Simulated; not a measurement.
Steps from a short run of molecular dynamics on a 2×2×1 supercell (16 atoms) of AlP (wurtzite), relaxed with r2SCAN; forces from PBEsol, 3×3×2 mesh, Fermi-Dirac smearing of 0.086 eV, constant energy and volume (NVE), started at 1000 K. Computed, non-magnetic; the trajectory is short and the cell small, so nothing here is a converged average. The structure comes from a prototype and may be hypothetical.

Cell vectors in Å:
```
 7.7331  0.0000  0.0000
-3.8666  6.6971  0.0000
 0.0000  0.0000  6.3521
```

Problem. At 18 fs positions (Å), velocities (Å/fs) and forces (eV/Å) are
```
Al  0.0020  2.1853 -0.0678   -0.0013 -0.0008 -0.0038   -0.5759  0.7399  0.0055
Al  1.9478  1.3205  3.2109    0.0005  0.0068  0.0015   -0.1367 -1.8068 -0.1218
P   0.0670  2.2738  2.3037    0.0018 -0.0018 -0.0054   -0.8964 -1.7990 -0.4726
P   1.8491  1.0672  5.5249   -0.0024 -0.0014 -0.0015    1.0544  0.5625  0.1243
Al -1.9821  5.5989 -0.0017   -0.0027 -0.0008 -0.0010    0.0385 -0.7034 -0.3089
Al  0.0111  4.2885  3.0977    0.0002 -0.0015 -0.0015   -0.1687  3.2631  1.1572
P  -1.9267  5.6595  2.3017    0.0006  0.0040 -0.0013    0.1355 -0.2312  1.3759
P  -0.0382  4.4758  5.6324   -0.0012  0.0002  0.0026    0.4325 -0.1759 -0.7375
Al  3.8388  2.2412  0.0561   -0.0015 -0.0010 -0.0011    0.0465 -0.5814 -1.6686
Al  5.7239  1.1859  3.0627   -0.0006  0.0026 -0.0037    1.4555 -0.5670  1.0668
P   3.8673  2.1837  2.2968   -0.0007 -0.0003 -0.0027   -0.3487  1.0871  0.9279
P   5.7905  1.0972  5.5154   -0.0016 -0.0009 -0.0019   -0.4501  0.0400  0.2061
Al  1.9092  5.6109  0.1860   -0.0006  0.0005  0.0082    0.2661 -0.4300 -0.8461
Al  3.9091  4.4004  3.2633    0.0047 -0.0027  0.0019    0.9001  0.3963 -1.1687
P   2.0676  5.6060  2.5702    0.0050  0.0005  0.0090   -1.1530 -0.3868 -0.7973
P   3.8826  4.3875  5.5247   -0.0004 -0.0030  0.0010   -0.5995  0.5926  1.2579
```
Where are the atoms one step (3 fs) later, and what forces do they feel?

Solution.
```
Al -0.0028  2.1843 -0.0793   -0.5962  0.7441 -0.0028
Al  1.9490  1.3380  3.2152   -0.1531 -1.8824 -0.1393
P   0.0711  2.2658  2.2868   -0.9411 -1.5598 -0.3372
P   1.8435  1.0637  5.5206    1.0672  0.5674  0.1474
Al -1.9901  5.5955 -0.0052    0.0723 -0.7121 -0.2664
Al  0.0114  4.2891  3.0950   -0.1604  3.1181  1.1094
P  -1.9247  5.6711  2.2996    0.1609 -0.2695  1.3828
P  -0.0413  4.4762  5.6390    0.4603 -0.1566 -0.7664
Al  3.8345  2.2374  0.0501    0.0553 -0.6231 -1.6506
Al  5.7243  1.1929  3.0532    1.4742 -0.6053  1.0995
P   3.8646  2.1843  2.2901   -0.3006  1.0897  0.9300
P   5.7852  1.0945  5.5099   -0.4398  0.0133  0.2388
Al  1.9079  5.6118  0.2093    0.2583 -0.4316 -0.9053
Al  3.9246  4.3930  3.2671    0.8962  0.4499 -1.1631
P   2.0810  5.6069  2.5960   -1.2172 -0.3943 -0.8943
P   3.8804  4.3792  5.5295   -0.6362  0.6522  1.2175
```
The temperature goes from 316.0 to 269.8 K.

Problem. At 24 fs the positions in Å are
```
Al  -0.009   2.186  -0.091
Al   1.950   1.349   3.219
P    0.073   2.253   2.269
P    1.841   1.062   5.517
Al  -1.998   5.590  -0.010
Al   0.011   4.300   3.096
P   -1.922   5.682   2.301
P   -0.043   4.476   5.644
Al   3.830   2.232   0.039
Al   5.730   1.198   3.047
P    3.861   2.188   2.286
P    5.779   1.092   5.505
Al   1.907   5.611   0.230
Al   3.943   4.387   3.267
P    2.091   5.607   2.619
P    3.876   4.373   5.538
```
What are the forces, and how far does the free energy (smearing included) lie above that of step 0, with the atoms on their sites?

Solution. 88.2 meV an atom; forces in eV/Å:
```
Al  -0.582   0.705  -0.016
Al  -0.171  -1.900  -0.175
P   -0.952  -1.147  -0.116
P    1.023   0.548   0.185
Al   0.115  -0.680  -0.192
Al  -0.138   2.745   0.979
P    0.187  -0.299   1.320
P    0.471  -0.118  -0.776
Al   0.062  -0.649  -1.512
Al   1.400  -0.604   1.081
P   -0.202   1.034   0.868
P   -0.402  -0.020   0.263
Al   0.245  -0.421  -0.943
Al   0.840   0.502  -1.077
P   -1.236  -0.401  -0.974
P   -0.662   0.705   1.085
```

Problem. At 60 fs the positions in Å are
```
Al  -0.156   2.265  -0.215
Al   1.918   1.166   3.174
P   -0.026   2.160   2.181
P    1.882   1.083   5.534
Al  -2.018   5.458  -0.024
Al   0.008   4.666   3.222
P   -1.836   5.742   2.441
P    0.010   4.503   5.564
Al   3.805   2.096  -0.194
Al   5.912   1.152   3.153
P    3.872   2.315   2.320
P    5.698   1.021   5.498
Al   1.931   5.541   0.266
Al   4.187   4.452   3.186
P    2.038   5.534   2.655
P    3.723   4.424   5.686
```
What are the forces, and how far does the free energy (smearing included) lie above that of step 0, with the atoms on their sites?

Solution. 91.8 meV an atom; forces in eV/Å:
```
Al   0.541  -0.497   0.632
Al   0.084   1.443  -0.022
P    0.624   1.383   0.741
P   -1.167  -0.624  -0.084
Al   0.219   0.635   0.372
Al   0.304  -1.721  -0.173
P    0.065  -0.656  -1.412
P   -0.207   0.181   0.318
Al   0.143   1.155   1.373
Al  -1.231  -0.177  -0.323
P    0.460  -0.946  -0.115
P    0.704  -0.319   0.164
Al  -0.486   0.375  -0.136
Al  -1.753  -0.119   0.857
P    0.732   0.296  -1.075
P    0.969  -0.408  -1.117
```

Problem. At 66 fs the positions in Å are
```
Al  -0.171   2.265  -0.220
Al   1.912   1.145   3.152
P   -0.034   2.192   2.200
P    1.862   1.074   5.544
Al  -2.006   5.451  -0.010
Al   0.016   4.688   3.244
P   -1.813   5.735   2.438
P    0.020   4.518   5.545
Al   3.808   2.100  -0.194
Al   5.911   1.133   3.175
P    3.894   2.315   2.324
P    5.705   0.996   5.504
Al   1.925   5.534   0.251
Al   4.178   4.474   3.197
P    2.033   5.521   2.615
P    3.707   4.436   5.684
```
What are the forces, and how far does the free energy (smearing included) lie above that of step 0, with the atoms on their sites?

Solution. 90.0 meV an atom; forces in eV/Å:
```
Al   0.655  -0.393   0.749
Al   0.114   1.796   0.177
P    0.544   1.187   0.665
P   -0.900  -0.516  -0.207
Al   0.054   0.657   0.242
Al   0.368  -1.858  -0.403
P   -0.191  -0.766  -1.431
P   -0.343  -0.059   0.654
Al   0.012   0.999   1.280
Al  -1.062  -0.058  -0.601
P    0.322  -0.896  -0.030
P    0.492  -0.111   0.217
Al  -0.532   0.425  -0.065
Al  -1.667  -0.280   0.734
P    0.821   0.415  -0.847
P    1.313  -0.541  -1.132
```

Problem. At 96 fs positions (Å), velocities (Å/fs) and forces (eV/Å) are
```
Al -0.1239  2.2318 -0.0925    0.0037 -0.0006  0.0082    0.0813  0.2485  0.5619
Al  1.9134  1.2803  3.0844    0.0013  0.0054 -0.0012    0.1860 -0.7672  0.2310
P  -0.0265  2.4613  2.3781   -0.0001  0.0063  0.0060   -0.2805 -2.2074 -0.6950
P   1.7218  0.9996  5.5433   -0.0016 -0.0006 -0.0016    1.1530  0.8087 -0.3529
Al -1.9674  5.5180  0.0529   -0.0002  0.0036 -0.0009   -0.3265  0.0320 -0.8220
Al  0.1141  4.5038  3.2311    0.0038 -0.0081 -0.0036   -0.1397  1.3781  0.0900
P  -1.7815  5.6210  2.3054   -0.0024 -0.0034 -0.0015   -0.6971  0.4463  1.6038
P  -0.0055  4.5358  5.5769   -0.0033 -0.0025  0.0032   -0.4144 -0.8000 -0.1952
Al  3.7958  2.2071 -0.0166   -0.0016  0.0016  0.0072   -0.2076 -0.7871 -0.3702
Al  5.7982  1.0569  3.1624   -0.0023 -0.0014 -0.0023    0.8853  0.1707  0.2132
P   4.0022  2.2297  2.3583    0.0010 -0.0022  0.0020   -1.0039  0.7111  0.1837
P   5.7546  0.9323  5.5605    0.0000  0.0027  0.0018   -0.5106  1.3836 -0.2062
Al  1.8575  5.5341  0.1234   -0.0003 -0.0011 -0.0076    0.7729 -0.4588 -0.7892
Al  3.9495  4.5155  3.2935   -0.0065 -0.0010 -0.0003    1.0857 -0.4738 -1.3564
P   2.0974  5.5319  2.3691    0.0020  0.0022 -0.0060   -0.5164  0.2986  0.8666
P   3.8162  4.4251  5.5508    0.0063 -0.0009 -0.0035   -0.0674  0.0166  1.0370
```
Where are the atoms one step (3 fs) later, and what forces do they feel?

Solution.
```
Al -0.1128  2.2305 -0.0670   -0.0098  0.2343  0.4602
Al  1.9177  1.2952  3.0812    0.1259 -0.9532  0.2621
P  -0.0272  2.4771  2.3953   -0.3174 -2.8065 -0.9550
P   1.7186  0.9989  5.5379    1.1906  0.9019 -0.3240
Al -1.9686  5.5290  0.0490   -0.2913 -0.0135 -0.7454
Al  0.1254  4.4816  3.2205   -0.1901  2.0568  0.4106
P  -1.7897  5.6114  2.3031   -0.6344  0.4949  1.6517
P  -0.0159  4.5272  5.5861   -0.3161 -0.7828 -0.3804
Al  3.7905  2.2107  0.0045   -0.1827 -0.7990 -0.5504
Al  5.7927  1.0530  3.1558    0.9774  0.1588  0.3851
P   4.0039  2.2240  2.3645   -1.0554  0.8099  0.1697
P   5.7540  0.9422  5.5656   -0.4918  1.3500 -0.2205
Al  1.8577  5.5299  0.0992    0.8172 -0.4393 -0.7378
Al  3.9316  4.5117  3.2904    1.2188 -0.4519 -1.3972
P   2.1026  5.5390  2.3524   -0.6130  0.2456  0.8297
P   3.8349  4.4223  5.5417   -0.2278 -0.0060  1.1417
```
The temperature goes from 487.8 to 425.7 K.

Problem. At 108 fs the positions in Å are
```
Al  -0.081   2.231   0.017
Al   1.932   1.320   3.077
P   -0.035   2.473   2.429
P    1.729   1.012   5.517
Al  -1.977   5.561   0.025
Al   0.155   4.461   3.200
P   -1.824   5.591   2.323
P   -0.051   4.489   5.606
Al   3.771   2.206   0.055
Al   5.796   1.044   3.145
P    3.992   2.221   2.386
P    5.744   0.993   5.578
Al   1.874   5.510   0.013
Al   3.902   4.492   3.255
P    2.107   5.564   2.315
P    3.886   4.414   5.533
```
What are the forces, and how far does the free energy (smearing included) lie above that of step 0, with the atoms on their sites?

Solution. 66.9 meV an atom; forces in eV/Å:
```
Al  -0.203   0.041   0.020
Al  -0.109  -1.315   0.344
P   -0.285  -3.188  -1.088
P    1.078   1.050  -0.129
Al  -0.077  -0.071  -0.181
Al  -0.387   2.715   0.789
P   -0.366   0.594   1.202
P    0.083  -0.533  -0.655
Al  -0.094  -0.659  -0.937
Al   0.900   0.271   0.698
P   -0.852   0.761   0.115
P   -0.322   0.891  -0.155
Al   0.713  -0.162  -0.440
Al   1.275  -0.280  -0.954
P   -0.729   0.023   0.510
P   -0.626  -0.138   0.863
```

Cost: the PBEsol dynamics run behind this (16 atoms in its input) took 99 s on 4 threads of Arm Neoverse V2, with a peak memory of 0.73 GiB. The command was `dft run input.yaml --threads 4 --pin off --max-ram 3686MiB --backend cpu --events-out ev --progress --plain --runs-dir out`. The host was shared, so the time is rough. The program was a development build.
